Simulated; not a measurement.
## Structure optimisation: lead, hcp

These are results of an electronic-structure code, DFT, LDA (PW92), plane waves (420 eV) with PAW, scalar-relativistic, not measurements. (PAW data from PBE, frozen cores regenerated.)

k-point mesh 10×10×6, Fermi-Dirac smearing 0.1 eV, no spin polarisation. Cell and atoms relax.

Starting structure:

```yaml
crystal:
  lattice:
    - [3.5005272341, 0.0, 0.0]
    - [-1.7502636171, 3.0315455114, 0.0]
    - [0.0, 0.0, 5.7163609733]
  atoms:
    - { symbol: Pb, position: [0.3333333333, 0.6666666667, 0.25] }
    - { symbol: Pb, position: [0.6666666667, 0.3333333333, 0.75] }
hamiltonian:
  xc: lda
  pseudopotentials:
    kind: paw
    paw:
      Pb: "pseudopotentials/Pb.paw"
basis:
  ecutwfc: 420
  fft_grid_basis: typed
kpoints:
  mp_grid: { grid: [10, 10, 6], shift: [0, 0, 0] }
magnetization:
  spin_polarized: false
scf:
  occupations: { method: fermi_dirac, width: 0.1 }
relax:
  max_steps: 60
  f_tol: 0.01
  cell: {}
output:
  write_density: true
  write_potential: true
  elf: true
  volumetric_format: npy
```

Q: What cell does the relaxation end in?

A: P6_3/mmc with a = 3.437 Å, c = 5.643 Å (c/a = 1.642); 28.86 Å³ per atom against 30.33 at the start (-4.8 %).

Q: How much energy does the relaxation gain?

A: 11.0 meV per atom.

Path of the relaxation (the plane waves are chosen anew near the end, which can shift the energy a little):

```csv
step,E − E(final) (meV/atom),V (Å³/atom),P (GPa),max force (eV/Å)
0,11.01,30.331,-2.26,0.000
1,0.04,28.666,0.36,0.000
2,-0.16,28.881,-0.03,0.000
3,-0.17,28.864,0.00,0.000
4,0.00,28.864,-0.01,0.000
```

The run behind this (2 atoms in its input) took 7.6 s of wall time on 2 threads (processor not recorded). The program was a development build.
